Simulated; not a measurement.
# B₂P₃ under compression: one row to predict

The cell was found from a proposed guess, not taken from experiment.

Method: DFT PBE, scalar-relativistic, plane waves, PAW. Plane waves to 420 eV, a 12×12×4 mesh through Γ for the 10-atom cell and 0.10 eV Gaussian smearing; no spin polarisation.

```cif
data_structure
_symmetry_space_group_name_H-M 'P3m1'
_symmetry_Int_Tables_number 156
_cell_length_a 3.2605
_cell_length_b 3.2605
_cell_length_c 13.6645
_cell_angle_alpha 90.000
_cell_angle_beta 90.000
_cell_angle_gamma 120.000
_cell_volume 125.80
loop_
_atom_site_label
_atom_site_type_symbol
_atom_site_symmetry_multiplicity
_atom_site_Wyckoff_symbol
_atom_site_fract_x
_atom_site_fract_y
_atom_site_fract_z
_atom_site_occupancy
B1 B 1 b 0.33333 0.66667 0.18569 1
B2 B 1 b 0.33333 0.66667 0.76028 1
B3 B 1 c 0.66667 0.33333 0.37709 1
B4 B 1 a 0.00000 0.00000 0.56879 1
P1 P 1 b 0.33333 0.66667 0.04182 1
P2 P 1 b 0.33333 0.66667 0.61630 1
P3 P 1 c 0.66667 0.33333 0.23269 1
P4 P 1 a 0.00000 0.00000 0.42464 1
P5 P 1 c 0.66667 0.33333 0.80908 1
P6 P 1 a 0.00000 0.00000 0.95563 1
```

The cell was set to several volumes, with shape and atoms relaxed at each where symmetry leaves them free. Pressure is positive in compression, and energies count from the lowest row. No row has a gap on its mesh.

| row | V (Å³/atom) | P (GPa) | ΔE (meV/atom) |
| --- | --- | --- | --- |
| 1 | 11.071 | 22.25 | 93.3 |
| 2 | 11.448 | ? | ? |
| 3 | 11.825 | 9.29 | 20.6 |
| 4 | 12.203 | 4.25 | 4.9 |
| 5 | 12.580 | 0.01 | 0.0 |
| 6 | 12.958 | -3.44 | 4.2 |
| 7 | 13.335 | -6.08 | 15.6 |
| 8 | 13.838 | -7.46 | 38.0 |

Problem. Find B = −V·ΔP/ΔV from rows 4 and 6 and from rows 1 and 3, and from the two its slope B′ and its value B0 at zero pressure.

Solution. Rows 4 and 6 give −(12.203 + 12.958)/2 × (-3.44 − (4.25))/(12.958 − 12.203) = 128.1 GPa at a mean pressure of 0.41 GPa. Rows 1 and 3 give −(11.071 + 11.825)/2 × (9.29 − (22.25))/(11.825 − 11.071) = 196.8 GPa at a mean pressure of 15.77 GPa. So B′ = (196.8 − 128.1)/(15.77 − (0.41)) = 4.47 and B0 = 128.1 − 4.47 × (0.41) = 126.3 GPa. A third-order Birch–Murnaghan fit to all the energies gives B0 = 121.6 GPa and B′ = 5.9.

Problem. Estimate the pressure and energy of row 2.

Solution. From row 5, V0 = 12.580 × (1 + (0.01)/126.3) = 12.581 Å³/atom. Murnaghan's form P = (B0/B′)·[(V0/V)^B′ − 1] gives (126.3/4.47) × [(12.581/11.448)^4.47 − 1] = 14.83 GPa; the computed pressure is 15.25 GPa, so the estimate is off by -0.42 GPa. The work of compression from row 3, with the mean of the two pressures, gives ΔE = 20.6 + (14.83 + 9.29)/2 × (11.825 − 11.448)/160.2 × 1000 = 49.0 meV/atom (1 eV/Å³ = 160.2 GPa); the computed value is 49.3 meV/atom.

Weakly bound directions are ill-defined at this level, which has no dispersion term. All volumes keep the k mesh of the relaxed cell. A later test with randomly moved atoms came back to the same energy, though modes that don't fit the test's cell weren't probed.

Wall times with 10 atoms in the input, where recorded: PBE cell relaxation (2 runs), 21 to 98 s each; PBE fixed-volume relaxation (7 runs), 72 s to 1.9 min each. They ran on one thread of Intel Xeon Platinum 8488C (Sapphire Rapids). Launch command: `dft run input.yaml --threads 1 --pin off --max-ram 2560MiB --backend cpu --events-out ev --progress --plain --runs-dir out`. The times give a sense of scale, and aren't a controlled comparison. The hosts were shared, so the times are rough. The program was a development build.
